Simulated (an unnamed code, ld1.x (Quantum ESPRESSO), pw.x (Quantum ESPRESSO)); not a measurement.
## Equation-of-state test of one TM potential (silicon (Si))

```json
{"Element": "Si", "Generator": "ld1.x (Quantum ESPRESSO) 7.5", "Type": "norm-conserving Troullier–Martins (Kleinman–Bylander form)", "Functional": "PBEsol", "Relativity": "scalar-relativistic", "Frozen core": "[Ne]", "Valence charge": "4", "Reference configuration": "3s2 3p2", "Partial waves": "3p (bound): rc 1.70 bohr; 3d channel at -0.05 Ry: rc 1.35 bohr; 3s (bound): rc 1.45 bohr", "Local potential": "the s channel", "Core correction": "a·sin(br)/r model core, default radius (core density twice the valence density)"}
```

Crystal test: diamond Si in pw.x 7.5, no spin, 9³ k-points, Fermi–Dirac smearing 0.01 Ry, cutoffs 85/340 Ry. The reference is all-electron LAPW (unnamed code) with the same functional, mesh and smearing; V0 and B0 come from Birch–Murnaghan fits to the pressures at five volumes. Errors are pseudo minus all-electron; Δ is the rms difference of the E(V) curves that follow from these fits, minima aligned, over ±6 % about the mean V0. Mesh and smearing are coarse, so the numbers serve the comparison and aren't converged zero-temperature values; the lattice is a test structure that the element need not adopt.

All-electron: a0 = 5.432 Å (V0 = 20.04 Å³/atom), B0 = 93.4 GPa.

Question: How far does the potential miss the all-electron equation of state?

Answer: mean pressure error (GPa): -0.57; a0 (Å): 5.421; a0 error (%): -0.20; B0 error (%): +0.6; Δ (meV/atom): 2.5.

```
V (Å³/atom)  P all-electron (GPa)  P pseudo (GPa)
     19.005                  5.52            4.85
     19.505                  2.66            2.04
     20.005                  0.14           -0.42
     20.505                 -2.06           -2.58
     21.005                 -4.00           -4.48
```

Question: At the middle volume, how do free energy and pressure move when the wave cutoff is lowered (ecutrho kept at four times it)?

Answer:

```
cutoff (Ry)  shift of F (meV/atom)  shift of P (GPa)
         38                  +32.5             -0.39
         51                  +17.1             -0.03
         68                   +4.6             -0.24
```

The run at the middle volume (35 k-points, 7 iterations) took about 8.6 s on one core of a shared host (AMD EPYC 9R45 96-Core Processor, 96 threads, 376 GiB, load 9).
